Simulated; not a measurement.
# zigzag silicene nanoribbon (N = 4, bare edges): bands by functional and under strain, part 3 of 4

Aim: is the zigzag silicene nanoribbon (N = 4, bare edges) a metal or a semiconductor?

DFT PBE, plane waves, PAW; relaxation of a wire's period (the session's first sound run).

So far, band gap (eV): step 3 (the perfect wire, PBE) 0.387; step 4 (LDA PBE, band structure, k-mesh 1×1×16) 0.206. Also conductance of the lead as this run defines it (G₀): step 3 0.00216.

## 5. Another level of theory, level PBEsol, cutoff 420 eV

This step: DFT PBEsol, plane waves, PAW; bands of a perfect wire at the PBE geometry.

The atoms stay at the PBE geometry and the functional changes. At fixed atoms LDA and the gradient-corrected functionals usually give like bands; this run checks that. Against the first PBE run of this kind, the mesh along the wire has 16 points against 21.

The input, input.yaml:

```yaml
crystal:
  lattice:
    - [18.25, 0.0, 0.0]
    - [0.0, 7.45, 0.0]
    - [0.0, 0.0, 3.8364850368]
  atoms:
    - { symbol: Si, position: [0.192196931, 0.545465159, 0.0], spin: 0.12 }
    - { symbol: Si, position: [0.438877062, 0.471349392, 0.0] }
    - { symbol: Si, position: [0.561122924, 0.528651245, 0.0] }
    - { symbol: Si, position: [0.807803017, 0.454534034, 0.0], spin: -0.12 }
    - { symbol: Si, position: [0.250870814, 0.450911654, 0.5] }
    - { symbol: Si, position: [0.374268629, 0.500805407, 0.5] }
    - { symbol: Si, position: [0.625731356, 0.499195212, 0.5] }
    - { symbol: Si, position: [0.749129266, 0.549087898, 0.5] }
magnetization:
  spin_polarized: true
kpoints:
  mp_grid: { grid: [1, 1, 16] }
  band_path: { path: ["Γ", Z], npoints: 50 }
scf:
  occupations: { method: fermi_dirac, width: 0.05 }
hamiltonian:
  xc: pbesol
```

Command:

```console
$ dft run input.yaml --threads 8 --pin off --max-ram 16384MiB --backend cpu --events-out ev --progress --plain --runs-dir out
```

Numbers of over 12 decimals in the logs are rounded to 6 here.

Log:

```text
[...]
Crystal: 8 atoms, lattice volume = 521.618 Å³
Basis set: ecut = 420 eV, 10205 PW (Γ)
Bands: 25, of which v1, the nominal top of the filled ones, is band 16 counted from 1 (15 counted from 0)
Symmetry: 2 space group operations
[...]
k-points: 9 of 16
[...]
Starting moments: Σ|m| = 0.24 μB on 2 of 8 sites
[...]
k-point 0 ↑: bands = [... 12 lower, -2.6046, -2.4669, -2.3683, -1.9253, -1.1977, -0.0427, 0.1343, 0.5976, ... 5 higher]
  k-point 1 ↑: bands = [... 12 lower, -2.8068, -2.6595, -2.4280, -1.8422, -1.2046, -0.0207, 0.4473, 0.7192, ... 5 higher]
  k-point 2 ↑: bands = [... 12 lower, -3.1628, -2.9269, -2.3401, -1.7779, -1.2390, -0.0132, 0.6797, 1.1539, ... 5 higher]
  k-point 8 ↓: bands = [... 12 lower, -2.1985, -2.1470, -2.1214, -2.0119, -0.9901, -0.6953, -0.3907, -0.1719, ... 5 higher]
[key lines of the parts left out:]
SCF converged after 19 iterations
Magnetization: 0.0000 μB (16.0000 up, 16.0000 down)
Free energy (F): -4963.220944 eV
Fermi energy:    -1.489700 eV
```

The job ended after 11 s (8 threads of Intel Xeon Platinum 8375C at 2.90GHz (Ice Lake), shared host; peak memory 1.4 GiB; 84 s of CPU time).

The electronic bands at the labelled points (eV, zero at the Fermi level):

```
  point  up 14  up 15  up 16  up 17  down 14  down 15  down 16  down 17
      Γ  -0.98  -0.88  -0.44   0.29    -0.98    -0.88    -0.44     0.29
halfway  -1.14  -0.68  -0.25   0.18    -1.14    -0.68    -0.25     0.18
      Z  -0.66  -0.63  -0.52   0.50    -0.66    -0.63    -0.52     0.50
```

The gap is 0.341 eV, against 0.387 eV under PBE at the relaxed period, with an absolute moment of 1.32 μB a cell.

## 6. Levels at the same atoms, level r2SCAN, cutoff 500 eV

This step: DFT r2SCAN, plane waves, PAW; bands of a perfect wire at the PBE geometry.

The atoms stay at the PBE geometry and the functional changes. r2SCAN also reads the kinetic-energy density; it often gives larger moments and wider gaps than PBE, at a higher cost. Against the first PBE run of this kind, the cutoff is 500 eV against 420 and the mesh along the wire has 16 points against 21.

input.yaml: that of step 5 with these lines changed.

```diff
@@ -22,2 +22,2 @@
 hamiltonian:
-  xc: pbesol
+  xc: r2scan
```

Log:

```text
[...]
Crystal: 8 atoms, lattice volume = 521.618 Å³
Basis set: ecut = 500 eV, 13217 PW (Γ), exchange–correlation on 540×240×120 points (64 copies of the dense FFT grid, shifted against one another)
Bands: 25, of which v1, the nominal top of the filled ones, is band 16 counted from 1 (15 counted from 0)
Symmetry: 2 space group operations
[...]
k-points: 9 of 16
[...]
k-point 0 ↑: bands = [... 12 lower, -2.8020, -2.5920, -2.5286, -2.1597, -0.9726, 0.0912, 0.4082, 0.8347, ... 5 higher]
  k-point 1 ↑: bands = [... 12 lower, -2.9989, -2.8212, -2.5506, -2.1028, -0.9675, 0.1095, 0.7227, 0.8948, ... 5 higher]
  k-point 2 ↑: bands = [... 12 lower, -3.3543, -3.0922, -2.4581, -2.0819, -0.9760, 0.1138, 0.8485, 1.3640, ... 5 higher]
  k-point 8 ↓: bands = [... 12 lower, -2.3126, -2.2547, -2.2170, -2.1410, -0.9226, -0.4803, -0.3277, -0.0926, ... 5 higher]
[key lines of the parts left out:]
SCF converged after 22 iterations
Magnetization: 0.0000 μB (16.0000 up, 16.0000 down)
Free energy (F): -5103.905766 eV
Fermi energy:    -1.417297 eV
```

Wall time 32 s (8 threads); peak memory 2.4 GiB.

The gap is 0.706 eV, against 0.387 eV under PBE at the relaxed period, with an absolute moment of 2.30 μB a cell.

## 7. Levels at the same atoms, level HSE06, cutoff 420 eV

This step: DFT HSE06, plane waves, PAW; levels of a perfect wire at the PBE geometry.

The atoms stay at the PBE geometry and the functional changes. HSE06 mixes in a quarter of short-range exact exchange, which removes part of the self-interaction that closes gaps; it is dear, so the mesh is thinner and no path is run. Against the first PBE run of this kind, the mesh along the wire has 8 points against 21.

input.yaml: that of step 6 with these lines changed.

```diff
@@ -17,4 +17,3 @@
 kpoints:
-  mp_grid: { grid: [1, 1, 16] }
-  band_path: { path: ["Γ", Z], npoints: 50 }
+  mp_grid: { grid: [1, 1, 8] }
 scf:
@@ -22,2 +21,2 @@
 hamiltonian:
-  xc: r2scan
+  xc: hse06
```

Log:

```text
exact exchange: scf.exx.singularity resolves to wigner_seitz, which cuts the screened interaction at the faces of the exchange supercell's Wigner-Seitz cell, so that each pair interacts once, at the shortest of its separations (the periodic images that this leaves out come, for a point-like exchange hole, to about 0.028 eV on a filled level). The cut falls within the interaction's reach, and what an exchange supercel [...]
[...]
k-point 0 ↑: bands = [... 12 lower, -3.1301, -2.8488, -2.7571, -2.3839, -0.8886, 0.2849]
  k-point 1 ↑: bands = [... 12 lower, -3.6820, -3.3214, -2.6235, -2.2956, -0.8807, 0.3144]
  k-point 2 ↑: bands = [... 12 lower, -3.5753, -2.9673, -2.6100, -2.0834, -0.9365, 0.1034]
  k-point 4 ↓: bands = [... 12 lower, -2.4266, -2.3529, -2.3506, -2.3153, -0.7353, -0.3038]
  guard bands above this table: 7 of the run's 25 bands. The solve was not asked for them (output.publish_guard_bands: true or output.eigenvalues: true publishes all)
[key lines of the parts left out:]
Magnetization: -0.0000 μB (16.0000 up, 16.0000 down)
Free energy (F): -5081.588465 eV
Fermi energy:    -1.391790 eV
```

Elapsed: 25 s, on 8 threads; peak memory 1.5 GiB; 2.7 min of CPU time.

The cell carries a net spin moment of 0.00 μB and an absolute one of 2.25 μB, so the moments cancel.

## 8. Levels at the same atoms, level PBE, no spin, cutoff 420 eV

This step: DFT PBE, plane waves, PAW; bands of a perfect wire at the PBE geometry.

The same atoms without spin show what the magnetic order does to the bands. Against the first PBE run of this kind, the mesh along the wire has 16 points against 21.

The input, input.yaml:

```yaml
crystal:
  lattice:
    - [18.25, 0.0, 0.0]
    - [0.0, 7.45, 0.0]
    - [0.0, 0.0, 3.8364850368]
  atoms:
    - { symbol: Si, position: [0.192196931, 0.545465159, 0.0] }
    - { symbol: Si, position: [0.438877062, 0.471349392, 0.0] }
    - { symbol: Si, position: [0.561122924, 0.528651245, 0.0] }
    - { symbol: Si, position: [0.807803017, 0.454534034, 0.0] }
    - { symbol: Si, position: [0.250870814, 0.450911654, 0.5] }
    - { symbol: Si, position: [0.374268629, 0.500805407, 0.5] }
    - { symbol: Si, position: [0.625731356, 0.499195212, 0.5] }
    - { symbol: Si, position: [0.749129266, 0.549087898, 0.5] }
kpoints:
  mp_grid: { grid: [1, 1, 16] }
  band_path: { path: ["Γ", Z], npoints: 50 }
scf:
  occupations: { method: fermi_dirac, width: 0.05 }
hamiltonian:
  xc: pbe
```

Log:

```text
Warning: the atoms were moved onto the symmetric positions of the space group found under crystal.symmetry.tolerance 1.0e-5 (fractional; no operation is sought that the atoms, as they stand in a round, miss by more than twice it, and no atom is moved by as much as it), and the run uses the moved positions. Before a round's move an operation carried an atom to 6.09e-6 Å from where it should land, the largest such dist [...]
[...]
--- Band table (eV; the first three rows and the last of 9) ---
  k-point 0: bands = [... 12 lower, -2.5672, -2.4478, -2.3730, -1.8029, -1.2687, -0.0119, 0.2023, 0.6801, ... 4 higher]
  k-point 1: bands = [... 12 lower, -2.7632, -2.6553, -2.4090, -1.7078, -1.2917, 0.0074, 0.5101, 0.7404, ... 4 higher]
  k-point 2: bands = [... 12 lower, -3.1364, -2.8908, -2.3194, -1.5957, -1.3695, 0.0115, 0.7000, 1.1637, ... 4 higher]
  k-point 8: bands = [... 12 lower, -2.1618, -2.1305, -2.1007, -2.0393, -0.8167, -0.7976, -0.3612, -0.1470, ... 4 higher]
[key lines of the parts left out:]
SCF converged after 9 iterations
Free energy (F): -5078.529885 eV
Fermi energy:    -1.495653 eV
```

Elapsed: 3.5 s, on 8 threads; peak memory 1.2 GiB; 25 s of CPU time.

Bands cross the Fermi level, where there was a gap of 0.387 eV under PBE at the relaxed period.

## 9. At a strained period, period over the relaxed period 1.1, k-mesh 1×1×15

This step: DFT PBE, plane waves, PAW; relaxation at a fixed period.

The period is set to 1.1 times the relaxed one and the atoms relax within it: strain changes bond lengths and angles, which shifts the bands against each other. Against the first PBE run of this kind, the mesh along the wire has 15 points against 21.

The cell differs from the one that the last finished run ended in (c 3.836 → 4.220 Å).

The input, input.yaml:

```yaml
crystal:
  lattice:
    - [18.25, 0.0, 0.0]
    - [0.0, 7.45, 0.0]
    - [0.0, 0.0, 4.2201335405]
  atoms:
    - { symbol: Si, position: [0.192196931, 0.545465159, 0.0], spin: 0.12 }
    - { symbol: Si, position: [0.438877062, 0.471349392, 0.0] }
    - { symbol: Si, position: [0.561122924, 0.528651245, 0.0] }
    - { symbol: Si, position: [0.807803017, 0.454534034, 0.0], spin: -0.12 }
    - { symbol: Si, position: [0.250870814, 0.450911654, 0.5] }
    - { symbol: Si, position: [0.374268629, 0.500805407, 0.5] }
    - { symbol: Si, position: [0.625731356, 0.499195212, 0.5] }
    - { symbol: Si, position: [0.749129266, 0.549087898, 0.5] }
magnetization:
  spin_polarized: true
kpoints:
  mp_grid: { grid: [1, 1, 15] }
  band_path: { path: ["Γ", Z], npoints: 50 }
scf:
  occupations: { method: fermi_dirac, width: 0.05 }
hamiltonian:
  xc: pbe
relax:
  max_steps: 40
  f_tol: 0.02
output:
  stress: true
```

Log:

```text
Warning: output.stress: scf.convergence.dr2_threshold = 1e-7 eV (the SCF's general default) is looser than the 8e-10 eV advised for a printed stress (1e-10 eV for each atom of the cell: 8). What an SCF threshold leaves in a stress goes as its square root, and in the free energy as the threshold itself, and one threshold admits the most on a small cell: [figures from the program's tests cut] Every solve of this run an [...]
[...]
Crystal: 8 atoms, lattice volume = 573.780 Å³
Basis set: ecut = 420 eV, 11175 PW (Γ), exchange–correlation on 250×100×60 points (8 copies of the dense FFT grid, shifted against one another)
Bands: 25, of which v1, the nominal top of the filled ones, is band 16 counted from 1 (15 counted from 0)
Symmetry: 2 space group operations
[...]
k-points: 8 of 15
[...]
Starting moments: Σ|m| = 0.24 μB on 2 of 8 sites
[...]
SCF iter   1: F=—  HF=-5078.602755 eV  |F-HF|=—  |Δ(HF+E_count)|=         —  Δρ=1.07e-2 (↑1.07e-2 ↓1.07e-2)  dr2=3.92e0  dr2_m=1.20e-3  M=-0.000 μB ∫|m|=0.146 μB  β_m=0.30  ethr=3.10e-3  ⟨swp⟩=10.0  Hψ=2780  notcnv=0
[...]
SCF iter  19: F=-5077.585015 eV  HF=-5077.585015 eV  |F-HF|=4.88e-9  |Δ(HF+E_count)|=   4.96e-7  Δρ=1.89e-6 (↑1.89e-6 ↓1.89e-6)  dr2=5.95e-8  dr2_m=1.49e-8  M=0.000 μB ∫|m|=1.464 μB  ethr=6.93e-10  ⟨swp⟩=3.0  Hψ=976  notcnv=0
SCF 1 converged in 19 iterations: F = -5077.585015 eV  dr2 = 5.95e-8
[...]
relax step   1: F+E_penalty+E_count = -5077.58501497 eV  Δ(F+E_penalty+E_count) = +0.000e0 eV  max|allowed force component| = 6.282e-1 eV/Å  Δτ_max = 0.0000 Å  (19 SCF iters, dr2 threshold 1.00e-5 eV, accepted)
[...]
SCF iter  10: F=-5077.735464 eV  HF=-5077.735465 eV  |F-HF|=4.84e-7  |Δ(HF+E_count)|=   1.62e-7  Δρ=3.79e-6 (↑3.79e-6 ↓3.31e-6)  dr2=7.02e-7  dr2_m=5.48e-8  M=-0.000 μB ∫|m|=1.522 μB  ethr=1.22e-8  ⟨swp⟩=2.0  Hψ=1080  notcnv=0
SCF 2 converged in 10 iterations: F = -5077.735464 eV  dr2 = 7.02e-7
[...]
relax step   2: F+E_penalty+E_count = -5077.73546410 eV  Δ(F+E_penalty+E_count) = -1.504e-1 eV  max|allowed force component| = 8.692e-2 eV/Å  Δτ_max = 0.1945 Å  (10 SCF iters, dr2 threshold 2.47e-5 eV, accepted)
SCF iter   1: F=—  HF=-5077.738041 eV  |F-HF|=—  |Δ(HF+E_count)|=         —  Δρ=2.73e-4 (↑2.73e-4 ↓2.73e-4)  dr2=1.23e-3  dr2_m=1.07e-4  M=-0.000 μB ∫|m|=1.529 μB  β_m=0.30  ethr=4.32e-5  ⟨swp⟩=3.0  Hψ=1090  notcnv=0  defer=26
[...]
SCF iter  10: F=-5077.738169 eV  HF=-5077.738169 eV  |F-HF|=1.37e-9  |Δ(HF+E_count)|=   3.96e-8  Δρ=4.90e-7 (↑4.89e-7 ↓4.90e-7)  dr2=2.51e-9  dr2_m=1.10e-9  M=-0.000 μB ∫|m|=1.525 μB  ethr=5.80e-12  ⟨swp⟩=1.0  Hψ=1361  notcnv=0
SCF 3 converged in 10 iterations: F = -5077.738169 eV  dr2 = 2.51e-9
[...]
relax step   3: F+E_penalty+E_count = -5077.73816882 eV  Δ(F+E_penalty+E_count) = -2.705e-3 eV  max|allowed force component| = 3.078e-2 eV/Å  Δτ_max = 0.0222 Å  (10 SCF iters, dr2 threshold 4.72e-7 eV, accepted)
[...]
relax step   4: F+E_penalty+E_count = -5077.73969251 eV  Δ(F+E_penalty+E_count) = -1.524e-3 eV  max|allowed force component| = 5.558e-2 eV/Å  Δτ_max = 0.1008 Å  (14 SCF iters, accepted)
[...]
relax step   5: F+E_penalty+E_count = -5077.73924229 eV  Δ(F+E_penalty+E_count) = +4.502e-4 eV  max|allowed force component| = 2.784e-2 eV/Å  Δτ_max = 0.0330 Å  (11 SCF iters, rejected (line search))
[...]
relax step   6: F+E_penalty+E_count = -5077.74034412 eV  Δ(F+E_penalty+E_count) = -6.516e-4 eV  max|allowed force component| = 1.473e-2 eV/Å  Δτ_max = 0.0158 Å  (12 SCF iters, accepted)
SCF iter   1: F=—  HF=-5077.740593 eV  |F-HF|=—  |Δ(HF+E_count)|=         —  Δρ=2.72e-4 (↑2.72e-4 ↓2.72e-4)  dr2=1.48e-3  dr2_m=8.51e-5  M=-0.000 μB ∫|m|=1.482 μB  β_m=0.30  ethr=5.36e-5  ⟨swp⟩=3.2  Hψ=1164  notcnv=0  defer=24
[...]
SCF iter  12: F=-5077.740641 eV  HF=-5077.740641 eV  |F-HF|=1.19e-9  |Δ(HF+E_count)|=   3.22e-9  Δρ=1.87e-7 (↑1.81e-7 ↓1.87e-7)  dr2=1.72e-9  dr2_m=1.23e-10  M=0.000 μB ∫|m|=1.489 μB  ethr=4.55e-12  ⟨swp⟩=1.0  Hψ=1146  notcnv=0
SCF 7 converged in 12 iterations: F = -5077.740641 eV  dr2 = 1.72e-9
relax step   7: F+E_penalty+E_count = -5077.74064079 eV  Δ(F+E_penalty+E_count) = -2.967e-4 eV  max|allowed force component| = 6.492e-3 eV/Å  Δτ_max = 0.0296 Å  (12 SCF iters, accepted)
[...]
the band table was solved once a step of the walk had ended and its energy, with any forces and stress, was formed, with the checks that follow a solve (2871 applications of the Hamiltonian). They found nothing against the state; the energy, forces and stress were not computed again (output.eigenvalues in the input reference)
[...]
SCF converged after 12 iterations
Magnetization: 0.0000 μB (16.0000 up, 16.0000 down)
Absolute magnetization: 1.5000 μB (∫|ρ↑−ρ↓|, with the PAW one-centre terms)
[...]
Per-site moments (μB) at R_I (Å): [(0.116159, 0.997092), (0.037102, 0.934815), (-0.037101, 0.934815), (-0.116155, 0.997093), (0.029562, 0.940251), (0.000291577, 0.940251), (-0.000290705, 0.940254), (-0.029565, 0.940254)]
Free energy (F): -5077.740641 eV
[...]
Internal energy: -5077.732597 eV  (E = F + TS)
E sigma→0 (E₀):  -5077.736619 eV
Entropy (-TS):   -0.008044 eV (-1.006 meV/atom)
Fermi energy:    -1.607622 eV
[...]
--- Forces (eV/Å), atoms counted from 1 ---
  atom   1  Si     0.00165701    -0.00242970     0.00000000
  atom   2  Si     0.00224615     0.00121462     0.00000000
  atom   3  Si    -0.00224937    -0.00113091     0.00000000
  atom   4  Si    -0.00176929     0.00245555     0.00000000
  atom   5  Si    -0.00458868     0.00059274     0.00000000
  atom   6  Si     0.00649124    -0.00003043     0.00000000
  atom   7  Si    -0.00635508    -0.00009414     0.00000000
  atom   8  Si     0.00456479    -0.00057782     0.00000000
  max |Σ_I F_I| component: 3.23e-6 eV/Å
--- Stress (GPa, compression-positive) ---
        0.009545       0.005618       0.000000
        0.005618       0.338517       0.000000
        0.000000       0.000000      -4.723756
  P = ⅓ Tr σ = -1.4586 GPa (-14.586 kbar)
--- Band table (eV; the first three rows and the last of 16) ---
  k-point 0 ↑: bands = [... 12 lower, -3.2200, -3.1979, -2.4185, -2.0930, -1.4802, -1.0442, -0.8727, -0.3810, ... 5 higher]
  k-point 1 ↑: bands = [... 12 lower, -3.4162, -3.0523, -2.3782, -1.9483, -1.3480, -0.9341, -0.6583, -0.1621, ... 5 higher]
  k-point 2 ↑: bands = [... 12 lower, -3.3576, -2.9408, -2.3058, -1.8287, -1.2874, -0.3664, -0.3149, 0.2031, ... 5 higher]
  k-point 7 ↓: bands = [... 12 lower, -2.5173, -2.4801, -2.2889, -2.0833, -1.3181, -1.0072, -0.5807, -0.5246, ... 5 higher]
--- Relaxed structure (7 steps of the walk, 6 accepted, 0 SCFs on fresh bases) ---
  F+E_penalty+E_count = -5077.74064079 eV   max|allowed force component| = 6.492e-3 eV/Å
  atoms:
    - { symbol: Si, position: [0.203943, 0.543877, 0.0] }
    - { symbol: Si, position: [0.438375, 0.481435, 0.0] }
    - { symbol: Si, position: [0.561623, 0.518562, 0.0] }
    - { symbol: Si, position: [0.796060, 0.456121, 0.0] }
    - { symbol: Si, position: [0.256705, 0.452519, 0.5] }
    - { symbol: Si, position: [0.380448, 0.494043, 0.5] }
    - { symbol: Si, position: [0.619551, 0.505970, 0.5] }
    - { symbol: Si, position: [0.743295, 0.547474, 0.5] }
```

Wall time 33 s (8 threads); peak memory 1.5 GiB.

Step by step:

```
step  energy less that of the first step (eV)  largest force component (eV/Å)
   1                                   0.0000                          0.6282
   2                                  -0.1504                          0.0869
   3                                  -0.1532                          0.0308
   4                                  -0.1547                          0.0556
   5                                  -0.1542                          0.0278
   6                                  -0.1553                          0.0147
   7                                  -0.1556                          0.0065
```

Relaxation step 5 was tried and not accepted.

The run keeps the 2 symmetry operations that it works with, so distortions that break them were not tested.

The atoms that moved most (Å):

```
atom      dx      dy     dz  length
 Si1   0.214  -0.012  0.000   0.215
 Si4  -0.214   0.012  0.000   0.215
 Si7  -0.113   0.050  0.000   0.124
 Si6   0.113  -0.050  0.000   0.124
 Si8  -0.106  -0.012  0.000   0.107
 Si5   0.106   0.012  0.000   0.107
 Si3   0.009  -0.075  0.000   0.076
 Si2  -0.009   0.075  0.000   0.076
```

Final coordinates:

```xyz
8
Lattice="18.2500 0.0000 0.0000 0.0000 7.4500 0.0000 0.0000 0.0000 4.2201" Properties=species:S:1:pos:R:3
Si    3.7220    4.0519    0.0000
Si    8.0003    3.5867    0.0000
Si   10.2496    3.8633    0.0000
Si   14.5281    3.3981    0.0000
Si    4.6849    3.3713    2.1101
Si    6.9432    3.6806    2.1101
Si   11.3068    3.7695    2.1101
Si   13.5651    4.0787    2.1101
```

This step gave:

```yaml
energy_at_zero_smearing: -5077.7366 eV
absolute_moment: 1.500 μB
band_gap: 0.313 eV
```

The electronic bands at the labelled points (eV, zero at the Fermi level):

```
  point  up 15  up 16  up 17  up 18  down 15  down 16  down 17  down 18
      Γ  -0.81  -0.49   0.13   0.56    -0.81    -0.49     0.13     0.56
halfway  -0.65  -0.20   0.25   1.06    -0.65    -0.20     0.25     1.06
      Z  -0.80  -0.49   0.29   0.61    -0.80    -0.49     0.29     0.61
```

The gap is 0.313 eV, against 0.387 eV under PBE at the relaxed period, with an absolute moment of 1.50 μB a cell.

[end of part 3 of 4]

[Logs are printed without paths, hosts, clocks, repeated set-up lines and the standing remarks that a program may print on its own settings, such as how far it seeks lower states.]

[Hosts, paths, dates, database ids (printed as entryN), source tags and the programs' standing remarks are cut or masked in the printed files.]
